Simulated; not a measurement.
This TePb₄Se₃ structure is the end of a relaxation. The cell was found from a structure generator's guess, not taken from experiment.

All numbers below come from an electronic-structure code, DFT PBE, scalar-relativistic, plane waves, PAW. Cutoff 420 eV, Γ-centred mesh, Gaussian smearing, no spin polarisation.

```
Te Pb Se
1.0
     6.31767    0.00000    0.00000
     0.00000    6.31767    0.00000
     0.00000    0.00000    6.31767
Te Pb Se
1 4 3
Direct
  0.00000 0.00000 0.00000
  0.00000 0.50000 0.00000
  0.50000 0.50000 0.50000
  0.00000 0.00000 0.50000
  0.50000 0.00000 0.00000
  0.50000 0.00000 0.50000
  0.50000 0.50000 0.00000
  0.00000 0.50000 0.50000
```

Formation energies are uncorrected and refer to the elements' standard structures at the same level.

Problem. Find its symmetry and describe it.

Solution. Pm-3m (No. 221), with Te and Se ordered on rock salt sites. Conventional cell: a = 6.318 Å. Te is surrounded by 6 Pb at 3.16 Å; Pb on a site of symmetry 4/mmm is surrounded by 2 Te at 3.16 Å and 4 Se at 3.16 Å; around Pb on a site of symmetry m-3m lie 6 Se at 3.16 Å; Se has 6 Pb at 3.16 Å.

Problem. How far does it lie from the elements in energy?

Solution. −0.500 eV/atom. Whether it is stable depends on the other phases of the system, which aren't compared here.

Problem. Is it a metal?

Solution. No, the gap on the 6×6×6 mesh is 0.30 eV.

The last run used a 6×6×6 mesh for its 8-atom cell and Gaussian smearing of 0.01 eV. These runs have no spin–orbit coupling, which can matter for Pb and Te. Kohn–Sham gaps at this level usually fall short of measured ones. The missing spin–orbit coupling can work the other way here. The reference forms of Se and Te are held partly by dispersion forces, which this level lacks. Small gaps are read on the mesh alone, and bands can cross between its points. A structure relaxed within its symmetry needn't be a true minimum.

Wall times with 8 atoms in the input, where recorded: PBE single point, 11 s; PBE cell relaxation, 2.2 min. They ran on one thread of Arm Neoverse V2. Launch command: `dft run input.yaml --threads 1 --pin off --max-ram 2560MiB --backend cpu --events-out ev --progress --plain --runs-dir out`. The times give a sense of scale, and aren't a controlled comparison. The hosts were shared with other jobs. The program was a development build.
